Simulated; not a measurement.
# What DFT gives for MgCo₃C

```yaml
crystal:
  lattice:
    - [3.81754, 0.00000, 0.00000]
    - [0.00000, 3.81754, 0.00000]
    - [0.00000, 0.00000, 3.81754]
  atoms:
    - { symbol: Mg, position: [0.00000, 0.00000, 0.00000] }
    - { symbol: C, position: [0.50000, 0.50000, 0.50000] }
    - { symbol: Co, position: [0.00000, 0.50000, 0.50000] }
    - { symbol: Co, position: [0.50000, 0.00000, 0.50000] }
    - { symbol: Co, position: [0.50000, 0.50000, 0.00000] }
```

Single point with r2SCAN, no spin polarisation. Cutoff 500 eV, PAW datasets, 9×9×9 Γ-centred k mesh, fermi-dirac filling (width 0.0297 eV).

(1) Describe some of the short contacts.

(2) Is the cell too large or too small?

(3) Is there a gap?

(4) Is it stable against the elements?

Origin: a known structure type with other elements, at an estimated volume, so it need not be a known compound. Caveats: no spin polarisation, so a magnetic state may lie lower.

Answers

(1) C–Co at 1.91 Å: least valence density 0.81 e/Å³ and ELF 0.36 there. Mg–Co at 2.70 Å: least valence density 0.14 e/Å³ and ELF 0.10 there. Both are smooth PAW fields, read partly inside the augmentation spheres.

(2) The pressure is -12.6 GPa (compression positive), so with the atoms held at these fractions the cell would first shrink.

(3) It is a metal, with about 4.8 states/eV a cell as the mean within 0.25 eV of the Fermi level, mostly Co d (97 %).

(4) 0.12 eV an atom against the elements' usual phases (free molecules for gases, crystals otherwise, with no correction for O₂ or N₂), so at this geometry it isn't bound against them. Relaxing would lower it.

Time and hardware: the run behind this (5 atoms in its input) took 47 s (wall time) on one thread (processor not recorded). The program was a development build.
